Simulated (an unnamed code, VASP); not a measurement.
## One calculation of AlGaN2, two programs

The input INCAR:

```
PREC     = Accurate       # precision mode
ENCUT    = 520            # plane-wave cutoff, eV
EDIFF    = 1E-6           # SCF threshold, eV
ISMEAR   = 0              # smearing method
SIGMA    = 0.01           # smearing width, eV
LREAL    = False          # projectors in reciprocal space
LASPH    = True           # aspherical terms in the spheres
NELM     = 100            # most SCF steps
ALGO     = Normal         # electronic algorithm
ISIF     = 2              # what is computed and relaxed
LWAVE    = False          # write WAVECAR
LCHARG   = False          # write CHGCAR
GGA      = PE             # functional
NBANDS   = 21             # bands
```

KPOINTS

```
regular mesh
0
Gamma
  8 8 8
```

File POSCAR:

```
AlGaN2
1.0
    1.5677238938      0.9051258121      5.1201613511
   -1.5677238938      0.9051258121      5.1201613511
    0.0000000000     -1.8102516242      5.1201613511
Al Ga N
1 1 2
Direct
    1.0002576468      0.0002576468      0.0002576468
    0.4997971946      0.4997971946      0.4997971946
    0.3723428200      0.3723428200      0.3723428200
    0.8776023386      0.8776023386      0.8776023386
```

Input for the unnamed code:

```yaml
crystal:
  lattice:
    - [1.5677238938, 0.9051258121, 5.1201613511]
    - [-1.5677238938, 0.9051258121, 5.1201613511]
    - [0.0, -1.8102516242, 5.1201613511]
  atoms:
    - { symbol: Al, position: [1.0002576468, 0.0002576468, 0.0002576468] }
    - { symbol: Ga, position: [0.4997971946, 0.4997971946, 0.4997971946] }
    - { symbol: "N", position: [0.37234282, 0.37234282, 0.37234282] }
    - { symbol: "N", position: [0.8776023386, 0.8776023386, 0.8776023386] }
kpoints:
  mp_grid: { grid: [8, 8, 8] }
hamiltonian:
  xc: pbe
scf:
  occupations: { method: fixed }
output:
  optics: { e_range: [0, 15], de: 0.05, sigma: 0.1, bands: auto }
```

Alike in both runs: task single point; functional PBE; k mesh 8 × 8 × 8; no spin polarisation.

|  | VASP | unnamed code |
| --- | --- | --- |
| version | VASP 6.6.1 | unnamed code |
| potentials or method | VASP PAW PBE potentials, release 64 (Al, Ga_d, N) | plane waves, PAW |
| plane-wave cutoff (eV) | 520 | 420 |
| occupations | gaussian, width 0.01 eV | fixed |
| valence electrons in the cell | 26 | 26 |

The unnamed code gave:

- gap on the k mesh at the Fermi level (eV): 2.71

Q: What did VASP give for the same quantities?

A: gap on the k mesh at the Fermi level (eV): 2.72.

A k mesh can miss the band edges. As with any semilocal functional, this PBE gap is likely too small.

How long it took:

|  | unnamed code | VASP |
| --- | --- | --- |
| wall time | 26 s | not given |
| run on | 4 threads | 1 core |
| processor | Intel Xeon 6975P-C (Granite Rapids) | Intel Xeon Platinum 8488C (Sapphire Rapids) |
| launch command | `dft run input.yaml --threads 4 --pin off --max-ram 3686MiB --backend cpu --events-out ev --progress --plain --runs-dir out` | `mpirun -np 1 vasp_std > vasp.out` |

Each run was timed once on a host shared with other jobs, which can slow it. A time includes anything else that the run computed. The unnamed code was a development build. These times show the scale of the cost.
